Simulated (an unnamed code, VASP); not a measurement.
Two plane-wave programs on MgTe

File INCAR:

```
SYSTEM = MgTe
PREC     = Accurate       ! precision mode
ENCUT    = 520            ! plane-wave cutoff, eV
EDIFF    = 1E-6           ! SCF threshold, eV
ISMEAR   = -1             ! smearing method
SIGMA    = 0.02           ! smearing width, eV
LREAL    = .False.        ! projectors in reciprocal space
LASPH    = .True.         ! aspherical terms in the spheres
NELM     = 100            ! most SCF steps
ALGO     = Fast           ! electronic algorithm
ISIF     = 2              ! what is computed and relaxed
LWAVE    = .False.        ! write WAVECAR
LCHARG   = .True.         ! write CHGCAR
GGA      = PE             ! functional
LELF     = .True.         ! ELF
LVHAR    = .True.       
NBANDS   = 11             ! bands
```

The input KPOINTS:

```
regular mesh
0
Gamma
  8 8 8
  0 0 0
```

POSCAR

```
MgTe
1.0
    0.0000000000      2.9754042756      2.9754042756
    2.9513035010      0.0000000000      2.9754042756
    2.9513035010      2.9754042756      0.0000000000
Mg Te
1 1
Direct
    0.0000000000      0.0000000000      0.0000000000
    0.5000000000      0.5000000000      0.5000000000
```

Input for the unnamed code:

```yaml
crystal:
  lattice:
    - [0.0, 2.9754042756, 2.9754042756]
    - [2.951303501, 0.0, 2.9754042756]
    - [2.951303501, 2.9754042756, 0.0]
  atoms:
    - { symbol: Mg, position: [0.0, 0.0, 0.0] }
    - { symbol: Te, position: [0.5, 0.5, 0.5] }
kpoints:
  mp_grid: { grid: [8, 8, 8] }
  band_path:
    path:
      - [0.0, 0.0, 0.0]
      - [0.5, 0.0, 0.5]
      - [0.625, 0.25, 0.625]
      - [0.375, 0.375, 0.75]
      - [0.5, 0.5, 0.5]
      - [0.5, 0.25, 0.75]
      - [0.0, -0.059896, 0.059896]
      - [0.0, 0.5, 0.5]
    npoints: 1
hamiltonian:
  xc: pbe
scf:
  occupations: { method: fermi_dirac, width: 0.02 }
  n_extra_bands: 4
output:
  forces: true
  stress: true
  eigenvalues: true
```

Change from the starting cell: uniaxial_x strain -0.8%.

Alike in both runs: task single point; functional PBE; k mesh 8 × 8 × 8; occupations fermi-dirac, width 0.02 eV; no spin polarisation.

```csv
,VASP,unnamed code
version,VASP 6.6.1,unnamed code
potentials or method,"VASP PAW PBE potentials, release 64 (Mg, Te)","plane waves, PAW"
plane-wave cutoff (eV),520,420
valence electrons in the cell,8,26
```

VASP gave:

- pressure (GPa): 0.9
- largest component of the traceless stress (GPa): 0.39

**Question.** Which values does the unnamed code return?

**Answer.** Pressure (GPa): 1.0; largest component of the traceless stress (GPa): 0.39.

The two sets of potentials don't hold the same shells in valence.

Caveats: spin-orbit coupling is left out, which moves the levels of the heavy elements. A k mesh can miss the band edges.

Run times:

- unnamed code: 1.9 s of wall time on 4 threads of an Arm Neoverse N1, started by `dft run input.yaml --threads 4 --pin off --max-ram 3686MiB --backend cpu --events-out ev --progress --plain --runs-dir out`.

Each time is that of a single run on a shared host, so it is rough. A run may also have computed things that aren't shown. The unnamed code was a development build.
